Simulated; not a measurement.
Level of theory: DFT PBE, scalar-relativistic, plane waves, PAW, and for the lanthanide a 4f-in-core norm-conserving potential. All cells share a 690 eV cutoff and Γ-centred k meshes spaced about 0.3 Å⁻¹ or finer (0.25 for metals, 2π included). No spin polarisation.

All energies are static (0 K, no zero-point motion).

Compare these two cells of TmInF4, each relaxed at this level.

1.

```
Tm In F
1.0
     3.80168    0.00000    0.00000
     0.00000    3.80168    0.00000
     0.00000    0.00000    6.66593
Tm In F
1 1 4
Direct
  0.50000 0.50000 0.00000
  0.00000 0.00000 0.50000
  0.00000 0.50000 0.18672
  0.50000 0.00000 0.81328
  0.50000 0.00000 0.18672
  0.00000 0.50000 0.81328
```

2.

```
Tm In F
1.0
     1.97772    1.14184    7.47667
    -1.97772    1.14184    7.47667
     0.00000   -2.28368    7.47667
Tm In F
1 1 4
Direct
  0.50000 0.50000 0.50000
  0.00000 0.00000 0.00000
  0.59494 0.59494 0.59494
  0.40505 0.40505 0.40505
  0.85240 0.85240 0.85240
  0.14760 0.14760 0.14760
```

Problem. Which form is favoured at zero pressure, and by what margin per atom?

Solution. Cell 2 is lower, by 16 meV/atom. Cell 1 has space group P4/mmm (No. 123), 16.1 Å³/atom and a gap of 1.94 eV on its mesh; cell 2 has Tm and In ordered on fluorite sites, space group R-3m (No. 166), 16.9 Å³/atom and a gap of 2.92 eV. Counting F atoms around In and Tm (those within 1.25 times the shortest such distance or 1.15 times the sum of covalent radii, 1.27 where that leaves under three; a plus sign parts nearer from farther groups; the shortest distance is added where it exceeds 1.18 times the sum of covalent radii), cell 1 has Tm 8, In 8 from 2.8 Å and cell 2 has Tm 2+6, In 6+2 from 2.8 Å. The lower one is the more open, so pressure narrows the difference. In cell 1, Tm has 8 F at 2.27 Å; around In lie 8 F at 2.82 Å (long against covalent radii, as for large ions); around F lie 2 Tm at 2.27 Å, 1 F at 2.49 Å, 4 F at 2.69 Å and 2 In at 2.82 Å. In cell 2, Tm is surrounded by 2 F at 2.13 Å and 6 F at 2.32 Å; In has 6 F at 2.79 Å and 2 F at 3.31 Å (long against covalent radii, as for large ions); F on its first site is surrounded by 1 Tm at 2.13 Å and 3 In at 2.79 Å; 1 more site not described. Both come from trial cells of a structure search, whose lowest cell (C2, 22.4 Å³/atom) lies 33 meV/atom below the lower of the two.

Kohn–Sham gaps at this level usually fall short of measured ones. With atoms moved at random, cell 1 came back. Cell 2 had no clear such test and can be a saddle point. Some structure types and database cells were kept out of the candidates from the start, so a known form may be missing.

The lanthanide is trivalent by construction, without f bands, f moments or other valences.

Timing: 3 of the runs behind this (PBE cell relaxation; inputs of 6 atoms) needed 55 s to 8.7 min of wall time each, on one thread of Arm Neoverse V1. Launch command: `dft run input.yaml --threads 1 --pin off --max-ram 2816MiB --backend cpu --events-out ev --progress --plain --runs-dir out`. The hosts were shared, and the program was a development build.
